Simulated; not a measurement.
# BaIF: the cost of one run

Method: DFT PBEsol, scalar-relativistic, plane waves, PAW.

**1. Starting point**

Symmetry: P4/nmm, No. 129, tetragonal system. The conventional cell has a = 4.654 Å, b = 4.654 Å, c = 7.962 Å, α = 90.00°, β = 90.00°, γ = 90.00°. Around Ba (site symmetry 4mm) lie 4 F at 2.69 Å and 5 I at 3.58 to 3.84 Å. Around I (site symmetry 4mm) lie 5 Ba at 3.58 to 3.84 Å and 4 F at 3.62 Å. Around F (site symmetry -4m2) lie 4 Ba at 2.69 Å.

Structure file:

```
CELL_PARAMETERS angstrom
4.65400 0.00000 0.00000
0.00000 4.65400 0.00000
0.00000 0.00000 7.96200
ATOMIC_POSITIONS crystal
Ba 0.50000 0.00000 0.17040
Ba 0.00000 0.50000 0.82960
I 0.50000 0.00000 0.65220
I 0.00000 0.50000 0.34780
F 0.00000 0.00000 0.00000
F 0.50000 0.50000 0.00000
```

The structure comes from the Crystallography Open Database.

**2. Probe: one point at the start**

Input file input.yaml:

```yaml
crystal:
  lattice:
    - [4.654, 0.0, 0.0]
    - [0.0, 4.654, 0.0]
    - [0.0, 0.0, 7.962]
  atoms:
    - { symbol: Ba, position: [0.5, 0.0, 0.1704] }
    - { symbol: Ba, position: [0.0, 0.5, 0.8296] }
    - { symbol: I, position: [0.5, 0.0, 0.6522] }
    - { symbol: I, position: [0.0, 0.5, 0.3478] }
    - { symbol: F, position: [0.0, 0.0, 0.0] }
    - { symbol: F, position: [0.5, 0.5, 0.0] }
basis:
  ecutwfc: 420
kpoints:
  mp_grid: { grid: [4, 4, 2] }
hamiltonian:
  xc: pbesol
scf:
  occupations: { method: gaussian, width: 0.1 }
output:
  forces: true
  stress: true
  eigenvalues: true
```

The run is started by

```bash
$ dft run input.yaml --threads 4 --pin off --max-ram 5120MiB --backend cpu --events-out ev --progress --plain --runs-dir out
```

**Question.** How long does this run take on 4 threads of Arm Neoverse N1, shared host, and how much memory does it need?

About 3.5 s, with a peak of 0.59 GiB.
